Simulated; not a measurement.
Method: DFT PBE, scalar-relativistic, plane waves, PAW. Cutoff 420 eV, Γ-centred meshes of about 0.25 Å⁻¹ or finer for metals and 0.3 Å⁻¹ for insulators (2π included), Gaussian smearing. No spin polarisation.

All energies are static (0 K, no zero-point motion).

Two relaxed structures of YB6:

1.

```yaml
crystal:
  lattice:
    - [3.24124, 0.00000, 0.00000]
    - [0.00000, 3.24124, 0.00000]
    - [0.00000, 0.00000, 5.83978]
  atoms:
    - { symbol: Y, position: [0.00000, 0.00000, 0.50000] }
    - { symbol: B, position: [0.50000, 0.50000, 0.70494] }
    - { symbol: B, position: [0.50000, 0.50000, 0.29506] }
    - { symbol: B, position: [0.00000, 0.50000, 0.85391] }
    - { symbol: B, position: [0.50000, 0.00000, 0.14609] }
    - { symbol: B, position: [0.00000, 0.50000, 0.14609] }
    - { symbol: B, position: [0.50000, 0.00000, 0.85391] }
```

2.

```yaml
crystal:
  lattice:
    - [2.87357, -3.60228, 0.00000]
    - [2.87357, 3.60228, 0.00000]
    - [0.00000, 0.00000, 3.38195]
  atoms:
    - { symbol: Y, position: [0.50000, 0.50000, 0.23408] }
    - { symbol: B, position: [0.50000, 0.00000, 0.86801] }
    - { symbol: B, position: [0.00000, 0.50000, 0.86801] }
    - { symbol: B, position: [0.77598, 0.22402, 0.65376] }
    - { symbol: B, position: [0.22402, 0.77598, 0.65376] }
    - { symbol: B, position: [0.87403, 0.12597, 0.14168] }
    - { symbol: B, position: [0.12597, 0.87403, 0.14168] }
```

Question: Which would you expect to be lower, and how large is the difference?

Answer: Cell 2 is lower, by 17 meV/atom. Cell 1 has space group P4/mmm (No. 123), 8.8 Å³/atom and no gap on its mesh; cell 2 has space group Cmm2 (No. 35), 10.0 Å³/atom and no gap. Counting B atoms around Y (those within 1.25 times the shortest such distance or 1.15 times the sum of covalent radii), cell 1 has Y 16 and cell 2 has Y 18. Cell 1 holds B–B nets (shortest 1.71 Å); cell 2 holds B–B bonds in all directions (shortest 1.62 Å). The lower one is the more open, so pressure narrows the difference. Even the lower one lies +0.07 eV/atom against the reference forms of the elements (uncorrected), so neither is stable at this level. In cell 1, Y is surrounded by 16 B at 2.59–2.63 Å; around B on a site of symmetry 4mm lie 4 B at 1.84 Å, 1 B at 2.39 Å and 4 Y at 2.59 Å; B on a site of symmetry 2mm is surrounded by 1 B at 1.71 Å, 2 B at 1.84 Å, 4 B at 2.29 Å and 2 Y at 2.63 Å. In cell 2, Y is surrounded by 2 B at 2.44 Å, 8 B at 2.62–2.79 Å and 8 B at 3.03–3.15 Å; B on a site of symmetry 2 is surrounded by 2 B at 1.62 Å, 2 B at 1.93 Å and 2 Y at 2.62 Å; B on a site of symmetry m is surrounded by 2 B at 1.62 Å, 2 B at 1.79–1.87 Å, 1 Y at 2.44 Å and 1 Y at 2.79 Å; 1 more site not described. Both come from trial cells of a structure search, whose lowest cell (Pm-3m, 9.8 Å³/atom) lies 0.47 eV/atom below the lower of the two. The part of the Crystallography Open Database at hand lists YB6 in space group No. 221, which no cell shown has.

The k mesh leaves some 4 meV/atom of noise in the energy of each metallic cell. Cells relaxed within their symmetry can be saddle points. Some candidate types were left out of the draw beforehand, so a known form may be missing.

Run times: 3 of the runs behind this (PBE cell relaxation; inputs of 7 atoms) needed 13 s to 5.1 min of wall time each, on one thread of Arm Neoverse V1. Launch command: `dft run input.yaml --threads 1 --pin off --max-ram 2560MiB --backend cpu --events-out ev --progress --plain --runs-dir out`. The hosts were shared, so the times are rough. The program was a development build.
